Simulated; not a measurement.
# LaCuSeO: forces, levels, charges and fields

Aim: for LaCuSeO, a strained cell with displaced atoms, find the forces and stress that the distortion brings, and the levels of the distorted cell. The atoms and the cell stay fixed.

Computed, not measured: unnamed code, DFT, PBE, with U_eff = 6.92 eV on Cu d, collinear spin, plane waves, PAW.

**1. The system as given**

Cell: a = 4.108 Å, b = 4.076 Å, c = 8.461 Å, α = 92.63°, β = 92.60°, γ = 93.55°. Nearest neighbours (Å): Cu1: 4 Se at 2.45 to 2.61, 1 Cu at 2.74; Cu2: 4 Se at 2.44 to 2.65, 1 Cu at 2.74; La3: 3 O at 2.22 to 2.44; La4: 4 O at 2.24 to 2.41; Se5: 4 Cu at 2.50 to 2.65; Se6: 4 Cu at 2.44 to 2.61; O7: 3 La at 2.22 to 2.39; O8: 4 La at 2.24 to 2.44.

Its coordinates follow in the input file.

Its first density is an earlier solution for the same cell, read from a checkpoint. Its moments: no atom with a moment over 0.3 μB. It was the lowest of 2 states met in 12 starts.

**2. The run**

The input, input.yaml:

```yaml
crystal:
  lattice:
    - [4.104741, -0.12797, -0.092513]
    - [-0.12797, 4.07327, -0.093283]
    - [-0.200112, -0.201779, 8.456676]
  atoms:
    - { symbol: Cu, position: [0.255643, 0.747089, 0.497627] }
    - { symbol: Cu, position: [0.754847, 0.27093, 0.491675] }
    - { symbol: La, position: [0.262331, 0.225317, 0.138579] }
    - { symbol: La, position: [0.752138, 0.763547, 0.864064] }
    - { symbol: Se, position: [0.247351, 0.256192, 0.674802] }
    - { symbol: Se, position: [0.763147, 0.740402, 0.322377] }
    - { symbol: O, position: [0.242771, 0.761037, 0.990397] }
    - { symbol: O, position: [0.735286, 0.251071, 0.996438] }
kpoints:
  mp_grid: { grid: [5, 5, 2], shift: [0.0, 0.0, 0.0] }
magnetization:
  spin_polarized: true
scf:
  occupations: { method: fermi_dirac, width: 0.143 }
  lower_state_search: "off"
  max_iter: 200
hamiltonian:
  pseudopotentials: { kind: paw }
  xc: pbe
  hubbard:
    projectors: all-electron-ortho-atomic
    sites: [{ species: Cu, l: d, u_eff: 6.92 }]
basis:
  ecutwfc: 420
  fft_grid_basis: typed
output:
  forces: true
  stress: true
  eigenvalues: true
  bader: true
  populations: true
  elf: true
  write_potential: true
  volumetric_format: npy
  dos:
    e_range: [-12, 8]
    de: 0.05
    projected: { site_lists: { Cu: [Cu], La: [La], O: [O], Se: [Se] } }
checkpoint:
  read: saved_state
```

The log of the run:

```text
Warning: checkpoint.read: basis.xc_grid differs: saved 1, current 2 (points along each axis for each point of the dense box; where the key is left out runs that use forces, runs that use the stress, dielectric runs by a finite field, finite-displacement phonons, runs of phonons.displacement_patterns under a GGA or a meta-GGA, phonons by method: dfpt, dielectric runs by the response, runs on support functions, runs on PAW files under a meta-GGA or a hybrid on one, runs at kind: all_electron or under a hybrid on a GGA, runs under a text's formulas of a gradient, and runs on PAW files that evaluate rPW86 or Becke's exchange or LYP's correlation can take a finer level, which can go by the root key accuracy; a number is taken as typed: the saved number, typed, holds this deck to the state's level, where the deck is accepted there); the SCF iterates at this deck's level from the saved density; a trajectory continued from that state goes on on another energy surface; basis.xc_grid: 1, typed and accepted, keeps it on the saved one
Warning: RAYON_NUM_THREADS=1 ignored (pool sized by the plan → 1); use --threads N
Cu: projections on atomic orbitals take those of the free atom [Ne] 3s2 3p6 3d10 4s1, of charge +0.00 (hamiltonian.pseudopotentials.projection_atoms); the dataset's partial waves leave at most 2.0e-6 of an orbital's norm unspanned inside its sphere
La: projections on atomic orbitals take those of the free atom [Kr 4d10] 4f0 5s2 5p6 5d1 6s2, of charge +0.00 (hamiltonian.pseudopotentials.projection_atoms); the dataset's partial waves leave at most 1.9e-5 of an orbital's norm unspanned inside its sphere
Se: projections on atomic orbitals take those of the free atom [Ar] 3d10 4s2 4p4, of charge +0.00 (hamiltonian.pseudopotentials.projection_atoms); the dataset's partial waves leave at most 2.3e-6 of an orbital's norm unspanned inside its sphere
O: projections on atomic orbitals take those of the free atom [He] 2s2 2p4, of charge +0.00 (hamiltonian.pseudopotentials.projection_atoms); the dataset's partial waves leave at most 1.9e-8 of an orbital's norm unspanned inside its sphere
band count auto-derived: 64 (N_el = 104.0; filled up to band 52; 63 by the electrons, moments and atoms)
Engine: dft, x86_64-unknown-linux-gnu
Pseudopotentials: kind: paw
Pseudopotential: Cu, paw, valence charge 19, recommended cutoff 420 eV (normal), Cu.paw
Pseudopotential: La, paw, valence charge 11, recommended cutoff 420 eV (normal), La.paw
Pseudopotential: Se, paw, valence charge 16, recommended cutoff 420 eV (normal), Se.paw
Pseudopotential: O, paw, valence charge 6, recommended cutoff 420 eV (normal), O.paw
Functional definition: PBE
  parameter kappa = 0.804
  parameter beta = 0.06672455060314922
  exchange = pbe_x(kappa = kappa, mu = beta*pi^2/3)
  correlation = pbe_c(beta = beta)
Crystal: 8 atoms, lattice volume = 141.097 Å³
Basis set: ecut = 420 eV, 2749 PW (Γ), exchange–correlation on 60×60×120 points (8 copies of the dense FFT grid, shifted against one another)
Bands: 64, of which v1, the nominal top of the filled ones, is band 52 counted from 1 (51 counted from 0)
Symmetry: 1 space group operations
Space group: P1 (ITA 1), of the structure as read, at distance tolerance 5.2e-5 Å
k-points: 26 of 50 (time reversal used)
Non-local potential: Cu, projectors of the file, l = 0: 3, l = 1: 2, l = 2: 3, l = 3: 1
Non-local potential: La, projectors of the file, l = 0: 3, l = 1: 2, l = 2: 2, l = 3: 3
Non-local potential: Se, projectors of the file, l = 0: 2, l = 1: 2, l = 2: 3, l = 3: 1
Non-local potential: O, projectors of the file, l = 0: 2, l = 1: 2, l = 2: 1
PAW form: soft (Blöchl's): semilocal exchange-correlation on the pseudo side does not see the compensation charge
PAW one-centre angular grid: Cu, 590 points (default); XC on 64 Gauss nodes
PAW one-centre angular grid: La, 590 points (default); XC on 64 Gauss nodes
PAW one-centre angular grid: Se, 590 points (default); XC on 64 Gauss nodes
PAW one-centre angular grid: O, 110 points (default); XC on 64 Gauss nodes
Initial density: read from a saved state, or passed on in memory by an earlier SCF of this step, an earlier step, the calling program or the single point that the run made first
Initial wavefunctions: pseudopotential atomic-orbital guess
Functional: x = pbe(κ = 0.804, μ = 0.2195149727645171), c = pbe(β = 0.06672455060314922)
iter 1 solved again at ethr=4.66e-6 eV; its pass at ethr=3.10e-3 eV (dr2=4.85e-3 eV) is discarded
SCF iter   1: F=—  HF=-37833.186830 eV  |F-HF|=—  |Δ(HF+E_count)|=         —  Δρ=1.86e-3 (↑1.86e-3 ↓1.86e-3)  dr2=4.10e-3  dr2_m=0.00e0  M=0.000 μB ∫|m|=0.000 μB  β_m=0.30  ethr=4.66e-6  ⟨swp⟩=3.0  Hψ=9829  notcnv=0
preconditioner: auto → Resta (q_TF=auto, 2.593 Å⁻¹)  ε∞=6.7  [insulator: Δε(μ)=2.010 eV  Ē_g=10.515 eV  σ=0.143 eV  W_gap=1.00  n_scr=42 (ndim 8)  ℏωp=25.0 eV  f_vac=0.001  D(μ)=0.00/eV (n_scr^D=0)  ε∞_Penn≈6.7]
spin=Collinear: Resta preconditioning applied to the charge; magnetization (m = ρ↑ − ρ↓) channel mixes plain (no charge-response kernel on spin).
SCF iter   2: F=—  HF=-37833.197020 eV  |F-HF|=—  |Δ(HF+E_count)|=   1.02e-2  Δρ=1.30e-3 (↑1.30e-3 ↓1.30e-3)  dr2=1.83e-3  dr2_m=0.00e0  M=0.000 μB ∫|m|=0.000 μB  β_m=0.55  ethr=3.94e-6  ⟨swp⟩=1.3  Hψ=1675  notcnv=0
SCF iter   3: F=—  HF=-37833.207151 eV  |F-HF|=—  |Δ(HF+E_count)|=   1.01e-2  Δρ=3.92e-4 (↑3.92e-4 ↓3.92e-4)  dr2=4.26e-4  dr2_m=0.00e0  M=0.000 μB ∫|m|=0.000 μB  β_m=0.46  ethr=1.76e-6  ⟨swp⟩=2.0  Hψ=2370  notcnv=0
SCF iter   4: F=—  HF=-37833.207484 eV  |F-HF|=—  |Δ(HF+E_count)|=   3.32e-4  Δρ=7.83e-5 (↑7.83e-5 ↓7.83e-5)  dr2=2.47e-5  dr2_m=0.00e0  M=0.000 μB ∫|m|=0.000 μB  β_m=0.73  ethr=4.10e-7  ⟨swp⟩=2.0  Hψ=3019  notcnv=0
SCF iter   5: F=—  HF=-37833.207490 eV  |F-HF|=—  |Δ(HF+E_count)|=   5.80e-6  Δρ=2.29e-5 (↑2.29e-5 ↓2.29e-5)  dr2=2.67e-6  dr2_m=0.00e0  M=0.000 μB ∫|m|=0.000 μB  β_m=0.69  ethr=2.37e-8  ⟨swp⟩=2.0  Hψ=2873  notcnv=0
SCF iter   6: F=—  HF=-37833.207490 eV  |F-HF|=—  |Δ(HF+E_count)|=   2.12e-7  Δρ=1.26e-5 (↑1.26e-5 ↓1.26e-5)  dr2=7.30e-7  dr2_m=0.00e0  M=0.000 μB ∫|m|=0.000 μB  β_m=0.65  ethr=2.57e-9  ⟨swp⟩=2.0  Hψ=2865  notcnv=0
SCF iter   7: F=—  HF=-37833.207490 eV  |F-HF|=—  |Δ(HF+E_count)|=   4.71e-8  Δρ=6.64e-6 (↑6.64e-6 ↓6.64e-6)  dr2=1.34e-7  dr2_m=0.00e0  M=0.000 μB ∫|m|=0.000 μB  β_m=0.82  ethr=7.02e-10  ⟨swp⟩=2.0  Hψ=2554  notcnv=0
SCF iter   8: F=-37833.207490 eV  HF=-37833.207490 eV  |F-HF|=6.05e-8  |Δ(HF+E_count)|=   1.77e-7  Δρ=3.51e-6 (↑3.51e-6 ↓3.51e-6)  dr2=4.15e-8  dr2_m=0.00e0  M=0.000 μB ∫|m|=0.000 μB  ethr=9.62e-11  ⟨swp⟩=10.2  Hψ=11231  notcnv=0
SCF 1 converged in 8 iterations: F = -37833.207490 eV  dr2 = 4.15e-8
SCF converged after 8 iterations
Magnetization: 0.0000 μB (52.0000 up, 52.0000 down)
Absolute magnetization: 0.0000 μB (∫|ρ↑−ρ↓|)
Spin contamination: 0.0000 ħ² per cell (⟨S²⟩ above its minimum at these occupations)
Per-site moments (μB) at R_I (Å): [(0.0, 1.0112137577533282), (0.0, 1.0073725963223163), (0.0, 0.9144349504822069), (0.0, 0.9235407041912562), (0.0, 1.0301384708502617), (0.0, 1.0073725963223163), (0.0, 0.9144349504822069), (0.0, 0.9249835901528244)]
Free energy (F): -37833.207490 eV
Harris-Foulkes:  -37833.207490 eV  (|F-HF|=6.05e-8)
Internal energy: -37833.207148 eV  (E = F + TS)
E sigma→0 (E₀):  -37833.207319 eV
Entropy (-TS):   -0.000341 eV (-0.043 meV/atom)
Fermi energy:    12.883497 eV
--- Per-component energies (eV) ---
  E_band       = -1544.276475
  E_kinetic    = 1586.091624
  E_local      = -18593.585420  (includes V_loc(G=0)·N_el)
  E_nonlocal   = -90.163481
  E_hartree    = 8626.578187
  E_xc         = -816.422329
  E_vxc        = -914.560817  (∫ρ·V_xc dr)
  E_hubbard    = 0.669167  (on-site DFT+U / exact-exchange correction)
  E_vhub       = -67.185269  (the Hubbard potential's part of the band-sum identity)
  E_paw        = -18327.342276  (= ΣΔE_a)
  E_vpaw       = -718.035758  (= ΣTr[D̂ρ^β])
  E_aug_tail   = 0.004256  (compensation charges beyond the density's cutoff)
  E_ewald      = -10219.036876
  E_smearing   = -0.000341  (= −TS)
  E_closure    = 0.000000  (closes the sum)
  Σ components = -37833.207490   (vs F -37833.207490, Δ=0.00e0)
--- Forces (eV/Å), atoms counted from 1 ---
  atom   1  Cu     0.26995038     0.00115984     0.16375538
  atom   2  Cu    -0.16970903    -0.22491764     0.28337345
  atom   3  La    -0.04489517     1.25039042     0.51924438
  atom   4  La    -0.81190383    -0.90565333    -1.55160417
  atom   5  Se     0.10928631    -0.06305098    -0.37731781
  atom   6  Se    -0.28360497     0.31615724    -0.17639649
  atom   7  O      0.41240316    -0.66542351     0.59218710
  atom   8  O      0.51846923     0.29133990     0.54674893
  max |Σ_I F_I| component: 9.23e-6 eV/Å
--- Stress (GPa, compression-positive) ---
        5.490303       2.958003       3.227563
        2.958003       6.389565       4.157176
        3.227563       4.157176       8.027393
  P = ⅓ Tr σ = 6.6358 GPa (66.358 kbar)
--- Band table (eV; the first three rows and the last of 52) ---
  k-point 0 ↑: bands = ["-98.5678", "-98.5488", "-56.0022", "-55.9958", "-55.9826", "-55.9783", "-55.9690", "-55.9574", "-35.3067", "-35.3056", "-35.2914", "-35.2831", "-35.2822", "-35.0441", "-35.0428", "-35.0254", "-35.0253", "-35.0195", "-19.6625", "-19.2211", "-6.9718", "-5.9163", "-3.5827", "-3.4661", "-3.1827", "-2.9287", "-2.7676", "-2.0869", "-0.8098", "-0.4362", "6.2651", "6.3922", "6.5940", "6.7151", "6.8659", "7.4676", "7.6388", "7.6713", "7.7262", "7.8011", "8.1033", "8.1917", "8.2454", "8.4156", "8.6883", "8.9753", "9.4291", "9.9165", "9.9891", "11.5794", "11.7616", "11.8780", "13.9023", "14.0015", "14.4941", "14.7687", "15.0638", "15.2903", "15.3238", "15.3657", "15.4559", "15.4864", "15.5704", "15.7024"]
  k-point 1 ↑: bands = ["-98.5678", "-98.5488", "-56.0022", "-55.9958", "-55.9826", "-55.9783", "-55.9690", "-55.9574", "-35.3067", "-35.3056", "-35.2914", "-35.2831", "-35.2822", "-35.0441", "-35.0428", "-35.0254", "-35.0253", "-35.0195", "-19.6622", "-19.2217", "-6.9702", "-5.9163", "-3.5837", "-3.4666", "-3.2385", "-2.9273", "-2.7684", "-1.9356", "-0.9783", "-0.3577", "6.0369", "6.5036", "6.5968", "6.7064", "6.8619", "7.4321", "7.5230", "7.5899", "7.6943", "7.9026", "8.1057", "8.3098", "8.3674", "8.4163", "8.8069", "9.0834", "9.3283", "10.2120", "10.2910", "10.9134", "11.5828", "11.6767", "13.9928", "14.5998", "14.6232", "14.7305", "15.0791", "15.3162", "15.3503", "15.4057", "15.4888", "15.5051", "15.5778", "15.7254"]
  k-point 2 ↑: bands = ["-98.5676", "-98.5486", "-56.0021", "-55.9950", "-55.9825", "-55.9782", "-55.9703", "-55.9577", "-35.3067", "-35.3056", "-35.2914", "-35.2831", "-35.2823", "-35.0441", "-35.0428", "-35.0254", "-35.0253", "-35.0195", "-19.6327", "-19.2174", "-7.0459", "-6.3389", "-3.5765", "-3.4079", "-3.0928", "-2.9886", "-2.6925", "-1.6359", "-0.8752", "-0.4403", "6.4274", "6.5575", "6.6535", "6.7290", "7.0028", "7.3125", "7.5016", "7.6869", "7.8251", "7.9976", "8.0483", "8.1065", "8.2920", "8.3705", "8.6090", "8.9170", "9.0239", "9.5964", "10.1596", "10.9257", "11.3640", "11.6001", "14.2837", "14.5473", "15.0078", "15.0704", "15.1590", "15.2348", "15.3600", "15.4267", "15.5017", "15.5513", "15.5865", "15.6256"]
  k-point 25 ↓: bands = ["-98.5678", "-98.5489", "-56.0022", "-55.9954", "-55.9819", "-55.9778", "-55.9712", "-55.9577", "-35.3066", "-35.3056", "-35.2914", "-35.2831", "-35.2823", "-35.0441", "-35.0428", "-35.0253", "-35.0252", "-35.0195", "-19.5596", "-19.2031", "-7.3999", "-6.9964", "-3.5917", "-3.3497", "-3.2196", "-3.0408", "-1.9144", "-1.2883", "-0.6923", "-0.3479", "6.2857", "6.6780", "6.9466", "7.0338", "7.1897", "7.3197", "7.3709", "7.4934", "7.6303", "7.7844", "7.8364", "8.1139", "8.3128", "8.4359", "8.6771", "8.8574", "9.2287", "9.5698", "10.0271", "10.2013", "10.7197", "10.8104", "14.5887", "14.8544", "15.1119", "15.2098", "15.2476", "15.3773", "15.3981", "15.4545", "15.5657", "15.6056", "15.6967", "15.7623"]
Occupation matrices written to <dir>
--- Löwdin populations: 8 sites ---
  site symbol       q [e]    m [muB]
     0     Cu     18.5011     0.0000
     1     Cu     18.5001     0.0000
     2     La     10.3109     0.0000
     3     La     10.3291     0.0000
     4     Se     16.5617     0.0000
     5     Se     16.5379     0.0000
     6      O      6.4532     0.0000
     7      O      6.4729     0.0000
  spilling = 0.003202 (of n_electrons = 104.000000)
--- Bader charges: 8 sites ---
  site symbol  charge [e]  shift [e]    m [muB]
     0     Cu      0.2361     0.0030     0.0000
     1     Cu      0.2351     0.0029     0.0000
     2     La      1.9431     0.0000     0.0000
     3     La      1.9595     0.0000     0.0000
     4     Se     -0.8968     0.0030     0.0000
     5     Se     -0.9079     0.0029     0.0000
     6      O     -1.2813     0.0002     0.0000
     7      O     -1.2877     0.0001     0.0000
  estimated error of the sums over rays = 3.8e-4 e
```

Run time: 2.6 min. Hardware: 1 thread of an x86-64 CPU, shared host; peak memory 0.8 GiB.

**3. Forces on the atoms, stress on the cell**

The largest forces, with each atom's nearest neighbour:

```csv
atom,force (eV/Å),nearest,distance (Å),direction
La4,1.972,O7,2.24,(others are as near)
La3,1.355,O7,2.22,away from it
O7,0.982,La3,2.22,across
O8,0.808,La4,2.24,away from it
Se6,0.460,Cu2,2.44,(others are as near)
Cu2,0.400,Se6,2.44,away from it
Se5,0.398,Cu2,2.50,(others are as near)
Cu1,0.316,Se6,2.45,away from it
```

Diagonalising the stress gives 2.84, 3.31, 13.76 GPa, so P = 6.64 GPa (positive in compression).

**4. Total and projected density of states**

Counts of states in windows (eV from the Fermi level; tetrahedra), total and projected:

```csv
from,to,total,Cu d,La d,La f,O p,Se p
-4.5,-4.0,4.51,0.63,0.64,0.10,2.23,0.54
-4.0,-3.5,3.71,0.39,0.33,0.11,1.71,0.80
-3.5,-3.0,2.58,0.26,0.13,0.11,1.40,0.49
-3.0,-2.5,2.10,0.32,0.08,0.06,0.43,1.08
-2.5,-2.0,2.36,0.38,0.10,0.06,0.22,1.48
-2.0,-1.5,2.29,0.35,0.10,0.06,0.16,1.52
-1.5,-1.0,0.56,0.08,0.02,0.01,0.04,0.39
-1.0,-0.5,0.00,0.00,0.00,0.00,0.00,0.00
-0.5,0.0,0.00,0.00,0.00,0.00,0.00,0.00
0.0,0.5,0.00,0.00,0.00,0.00,0.00,0.00
0.5,1.0,0.00,0.00,0.00,0.00,0.00,0.00
1.0,1.5,0.45,0.01,0.15,0.12,0.01,0.03
1.5,2.0,3.56,0.04,1.23,1.06,0.08,0.17
2.0,2.5,8.47,0.02,0.96,6.67,0.06,0.13
```

The bands computed are complete only to about 2.7 eV above the Fermi level.

**5. Atomic charges**

Gathered by element (positive charge: electrons given up): Löwdin charges also hold the electrons that the projection spills.

```csv
element,atoms,Bader charge (e),Bader volume (Å³),Löwdin charge (e)
Cu,2,+0.24,14.2,+0.50
La,2,+1.94 to +1.96,18.8 to 19.1,+0.67 to +0.69
Se,2,-0.91 to -0.90,24.8 to 25.4,-0.56 to -0.54
O,2,-1.29 to -1.28,12.2 to 12.3,-0.47 to -0.45
```

Löwdin charges rest on a small set of atomic orbitals that misses 0.3 % of the electrons, so they need not add up to the cell's charge and can differ from Bader's even in sign.

Eigenvalues of the corrected shells' occupation matrices:

```csv
atom,shell,spin,eigenvalues
Cu1,d,up,0.99 0.99 0.99 0.99 0.99
Cu1,d,down,0.99 0.99 0.99 0.99 0.99
Cu2,d,up,0.99 0.99 0.99 0.99 0.99
Cu2,d,down,0.99 0.99 0.99 0.99 0.99
```

**6. Maps of the fields**

Maps in the plane spanned by a and b at height 0.990 along c (axes of the input's cell), one cell: a runs left to right (12 points from zero), b bottom to top (12 points), 94° apart. Inside the augmentation spheres the fields are the smooth ones.

Valence density. Ten steps from '0' (0.10 e/Å³) to '9' (7.63 e/Å³), finer at the low end (step k begins (100^(k/10) - 1)/99 of the way up):
```
235653112322
358985223432
369985223443
358874212332
135542001211
012210012321
100000135653
201110258974
211211369985
211211368974
101211245642
013331123321
```

ELF. Ten even steps from '0' (0.05) to '9' (0.82):
```
169997101220
299799215872
397289217972
399898104641
179995000100
014420013321
100000179996
300100499899
302420596289
202310499898
000100279984
013441012210
```

Atoms within 0.2 Å of the plane, in fractions of a and b: O at (0.24, 0.76), O at (0.74, 0.25).

At the density minimum on some short contacts:

```csv
contact,length (Å),minimum at (fraction),density (e/Å³),ELF
La3–O7,2.217,0.55,0.648,0.29
Cu2–Se6,2.442,0.45,0.412,0.22
Cu1–Cu2,2.736,0.50,0.196,0.17
```

```
fraction  La3–O7  Cu2–Se6  Cu1–Cu2
     0.2    1.59     8.95     5.89
     0.3    1.57     1.61     0.89
     0.4    1.12     0.47     0.27
     0.5   0.699    0.428    0.196
     0.6   0.744    0.644    0.272
     0.7    1.55      1.4    0.893
     0.8    3.93     6.42     5.89
```

(Smooth valence density in e/Å³ at fractions of each contact.)

**7. What came out**

| quantity | value |
| --- | --- |
| largest force | 1.972 eV/Å on La4 |
| pressure | 6.6 GPa |
| gap (mesh) | 2.02 eV, direct |
| Bader charges | Cu +0.24, La +1.94 to +1.96, Se -0.91 to -0.90, O -1.29 to -1.28 e |
| moments | none |

The levels show a gap of 2.02 eV, direct at the points sampled. The atoms are not at rest: the largest force, 1.97 eV/Å, acts on La4. The pressure of 6.6 GPa says the cell is too small, and unequal principal stresses would change its shape. No moment forms.

Keep in mind: an input typed no starting moments.
